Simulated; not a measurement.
Theory: DFT PBE, scalar-relativistic, plane waves, PAW, and for the lanthanide a 4f-in-core norm-conserving potential. All cells share a 660 eV cutoff and Γ-centred k meshes spaced about 0.3 Å⁻¹ or finer (0.25 for metals, 2π included). No spin polarisation.

These are static total energies at zero pressure.

Two forms of Pr3MgH2 were relaxed alike.

1.

```cif
data_structure
_symmetry_space_group_name_H-M 'R-3m:H'
_symmetry_Int_Tables_number 166
_cell_length_a 7.5590
_cell_length_b 7.5590
_cell_length_c 8.5519
_cell_angle_alpha 90.000
_cell_angle_beta 90.000
_cell_angle_gamma 120.000
_cell_volume 423.18
loop_
_atom_site_label
_atom_site_type_symbol
_atom_site_symmetry_multiplicity
_atom_site_Wyckoff_symbol
_atom_site_fract_x
_atom_site_fract_y
_atom_site_fract_z
_atom_site_occupancy
Pr1 Pr 9 e 0.16667 0.33333 0.33333 1
Mg1 Mg 3 a 0.00000 0.00000 0.00000 1
H1 H 6 c 0.00000 0.00000 0.75910 1
```

2.

```cif
data_structure
_symmetry_space_group_name_H-M 'P4/mmm'
_symmetry_Int_Tables_number 123
_cell_length_a 5.1323
_cell_length_b 5.1323
_cell_length_c 4.9616
_cell_angle_alpha 90.000
_cell_angle_beta 90.000
_cell_angle_gamma 90.000
_cell_volume 130.69
loop_
_atom_site_label
_atom_site_type_symbol
_atom_site_symmetry_multiplicity
_atom_site_Wyckoff_symbol
_atom_site_fract_x
_atom_site_fract_y
_atom_site_fract_z
_atom_site_occupancy
Pr1 Pr 1 a 0.00000 0.00000 0.00000 1
Pr2 Pr 2 e 0.50000 0.00000 0.50000 1
Mg1 Mg 1 c 0.50000 0.50000 0.00000 1
H1 H 1 d 0.50000 0.50000 0.50000 1
H2 H 1 b 0.00000 0.00000 0.50000 1
```

Question: Which would you expect to be lower, and how large is the difference?

Answer: Cell 2 is lower, by 46 meV/atom. Cell 1 has space group R-3m (No. 166), 23.5 Å³/atom and no gap on its mesh; cell 2 has space group P4/mmm (No. 123), 21.8 Å³/atom and no gap. Counting H atoms around Mg and Pr (those within 1.25 times the shortest such distance or 1.15 times the sum of covalent radii, 1.27 where that leaves under three; the shortest distance is added where it exceeds 1.18 times the sum of covalent radii; a slash parts the counts of unlike sites), cell 1 has Pr 2, Mg 2 and cell 2 has Pr 2/4, Mg 2 from 2.5 Å. The denser one is the lower, and pressure would at first widen the difference. In cell 1, Pr has 2 H at 2.32 Å, 4 Mg at 3.59–3.78 Å and 8 Pr at 3.59–3.78 Å; Mg has 2 H at 2.06 Å and 12 Pr at 3.59–3.78 Å; H is surrounded by 1 Mg at 2.06 Å and 3 Pr at 2.32 Å. In cell 2, Pr on a site of symmetry 4/mmm has 2 H at 2.48 Å, 8 Pr at 3.57 Å and 4 Mg at 3.63 Å; Mg has 2 H at 2.48 Å and 12 Pr at 3.57–3.63 Å; around H on its first site lie 2 Mg at 2.48 Å and 4 Pr at 2.57 Å; 2 more sites not described. Both come from trial cells of a structure search.

With hydrogen, zero-point motion can shift such differences by 10 meV/atom or more. With atoms moved at random, cell 1 and cell 2 came back.

The lanthanide is trivalent by construction, without f bands, f moments or other valences.

Wall times, where recorded: PBE cell relaxation (2 runs, 6 atoms), 44 to 64 s each on one thread; PBE phonon run, 4.9 min on 3 threads. They ran on Arm Neoverse V2. Launch command of the longest: `dft run input.yaml --threads 3 --pin off --max-ram 8448MiB --backend cpu --events-out ev --progress --plain --runs-dir out`. This isn't a like-for-like benchmark. The hosts were shared with other jobs. The program was a development build.
